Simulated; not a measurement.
## Energy ranking of Hf₆F structures

These are results of DFT PBE, scalar-relativistic, plane waves, PAW, not measurements. All cells share a 420 eV cutoff and Γ-centred k meshes spaced at most about 0.3 Å⁻¹ (about 0.25 or finer for metals, 2π included). No spin polarisation.

Formation energies are uncorrected and refer to the elements' standard structures at the same level (F₂ as a molecule).

All energies are static (0 K, no zero-point motion). The comparison covers the computed candidates alone. The k mesh leaves some 4 meV/atom of noise in the energy of each metallic cell. Spin–orbit coupling, which can matter for Hf, is left out. A magnetic state wasn't ruled out in cells without spin, among them P-31m, R-3, P-3m1.

Invented guesses were relaxed alike, and ends that match in structure were merged. ΔE counts from the first row. Coordination counts Hf atoms around F (those within 1.25 times the shortest such distance or 1.15 times the sum of covalent radii).

```json
{"#": "1", "reached from": "a cell proposed by chemical analogy", "type and space group": "P-31m (No. 162)", "atoms": "7", "Å³/atom": "20.2", "coordination": "F 6", "ΔE (meV/atom)": "0", "gap on mesh (eV)": "0.00"}
{"#": "2", "reached from": "a cell proposed by chemical analogy", "type and space group": "P-31c (No. 163)", "atoms": "14", "Å³/atom": "20.2", "coordination": "F 6", "ΔE (meV/atom)": "13", "gap on mesh (eV)": "0.00"}
{"#": "3", "reached from": "a cell proposed by chemical analogy", "type and space group": "R-3 (No. 148)", "atoms": "7", "Å³/atom": "20.2", "coordination": "F 6", "ΔE (meV/atom)": "15", "gap on mesh (eV)": "0.00"}
{"#": "4", "reached from": "a cell proposed by chemical analogy", "type and space group": "P-3m1 (No. 164)", "atoms": "7", "Å³/atom": "20.4", "coordination": "F 6", "ΔE (meV/atom)": "82", "gap on mesh (eV)": "0.00"}
```

The lowest: Space group P-31m (No. 162), trigonal, a = 5.620 Å, c = 5.180 Å. Around Hf lie 1 F at 2.37 Å and 12 Hf at 3.02–3.35 Å; F is surrounded by 6 Hf at 2.37 Å. Its energy over the elements is −0.50 eV/atom. Whether it is stable depends on the other phases of the system, which aren't compared here. An observed structure of this formula, if there is one, may be missing.

Space group P-31m (No. 162). a = 5.620 Å, b = 5.620 Å, c = 5.180 Å, α = 90.00°, β = 90.00°, γ = 120.00°
```json
{"atom": "Hf", "site": "6k", "symmetry": "..m", "x": "0.3439", "y": "0.3439", "z": "0.7368"}
{"atom": "F", "site": "1a", "symmetry": "-3.m", "x": "0.0000", "y": "0.0000", "z": "0.0000"}
```

The second: Space group P-31c (No. 163), trigonal, a = 5.621 Å, c = 10.357 Å. Hf has 1 F at 2.38 Å and 12 Hf at 3.06–3.37 Å; F has 6 Hf at 2.38 Å. Counting Hf atoms around F, the first and the second both have F 6. Cells relaxed within their symmetry can be saddle points.

```cif
data_structure
_symmetry_space_group_name_H-M 'P-31c'
_symmetry_Int_Tables_number 163
_cell_length_a 5.6209
_cell_length_b 5.6209
_cell_length_c 10.3569
_cell_angle_alpha 90.000
_cell_angle_beta 90.000
_cell_angle_gamma 120.000
_cell_volume 283.38
loop_
_atom_site_label
_atom_site_type_symbol
_atom_site_symmetry_multiplicity
_atom_site_Wyckoff_symbol
_atom_site_fract_x
_atom_site_fract_y
_atom_site_fract_z
_atom_site_occupancy
Hf1 Hf 12 i 0.66480 0.67813 0.61789 1
F1 F 2 c 0.66667 0.33333 0.75000 1
```

Some candidate types were left out of the draw beforehand, so a known form may be missing.

The three lowest structures are best read as hexagonal close-packed hafnium with fluorine ordered over octahedral interstices, much like the metal's suboxides. They share the same volume and F coordination, so their small energy spread probably reflects how the fluorine atoms are arranged between layers, through elastic and screened electrostatic interactions. P-31m is favoured among the candidates, but the order of P-31c and R-3 is not resolved. P-3m1 lies clearly higher despite the same coordination number, so the count of Hf neighbours alone does not set the ranking.

Fluorine takes up only about one electron per formula unit, leaving most Hf valence electrons in metallic 5d–6s bands, in keeping with the absent gap. The negative formation energy reflects strongly polar Hf–F bonding, yet the contacts of 2.37 Å are long for this pair, as expected for fluorine held in a metal framework. Since HfF₄ binds fluorine very strongly, disproportionation into hafnium metal and the tetrafluoride is a likely route of decomposition.
